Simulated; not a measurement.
Computed with an electronic-structure code, DFT PBE, scalar-relativistic, plane waves, PAW. The screen uses 420 eV, coarse Γ-centred meshes (up to 0.6 Å⁻¹ on the start cell), Gaussian smearing of 0.2 eV, tolerances of 0.08 eV/Å and 0.8 GPa and 16 steps at most, with the symmetry of each start kept. No spin polarisation. Energies are free energies per atom, good to about 0.1 eV/atom between metallic cells, end volumes are rough, and groups of ends are read at 0.1 Å.

Two unrelaxed guesses for Sn3GeP:

A.

```
Sn Ge P
1.0
     5.09323    0.00000    0.00000
     0.00000    5.09323    0.00000
     0.00000    0.00000    5.09323
Sn Ge P
3 1 1
Direct
  0.00000 0.50000 0.50000
  0.50000 0.00000 0.50000
  0.50000 0.50000 0.00000
  0.50000 0.50000 0.50000
  0.00000 0.00000 0.00000
```

B.

```
Sn Ge P
1.0
     2.00000   -6.30000    0.00000
     2.00000    6.30000    0.00000
     0.00000    0.00000    9.32000
Sn Ge P
6 2 2
Direct
  0.08000 0.92000 0.75000
  0.92000 0.08000 0.25000
  0.36000 0.64000 0.95000
  0.64000 0.36000 0.05000
  0.36000 0.64000 0.55000
  0.64000 0.36000 0.45000
  0.25000 0.75000 0.25000
  0.75000 0.25000 0.75000
  0.00000 0.00000 0.00000
  0.00000 0.00000 0.50000
```

**Question.** Does the order of the two change on relaxation?

**Answer.** As given, B is lower by 0.82 eV/atom. Relaxed, B is lower by 0.82 eV/atom, so the order holds. A goes from Pm-3m at 26.4 Å³/atom to Pm-3m at 30.4 Å³/atom and gains 0.10 eV/atom. B goes from Cmcm at 23.5 Å³/atom to Cmcm at 25.0 Å³/atom and gains 0.09 eV/atom. The closest pair in A goes from Sn–Ge at 2.55 Å to Sn–Ge at 2.67 Å. The closest pair in B goes from Sn–P at 2.54 Å to Sn–P at 2.68 Å. At the end: counting Ge or Sn atoms around P (for each partner element, those within 1.25 times its shortest distance or 1.15 times the sum of covalent radii, where it is the nearest in units of that sum or under 1.3; the shortest distance is added where it is long for a bond), A has P 12 from 3.8 Å and B has P 6.

Time and hardware: of two of the runs behind this (PBE cell relaxation; inputs of 5 to 10 atoms), the shorter took 3.9 s of wall time and the longer 70 s, on one thread of Intel Xeon 6975P-C (Granite Rapids). Launch command: `dft run input.yaml --threads 1 --pin off --max-ram 2560MiB --backend cpu --events-out ev --progress --plain --runs-dir out`. The hosts were shared with other jobs. The program was a development build.
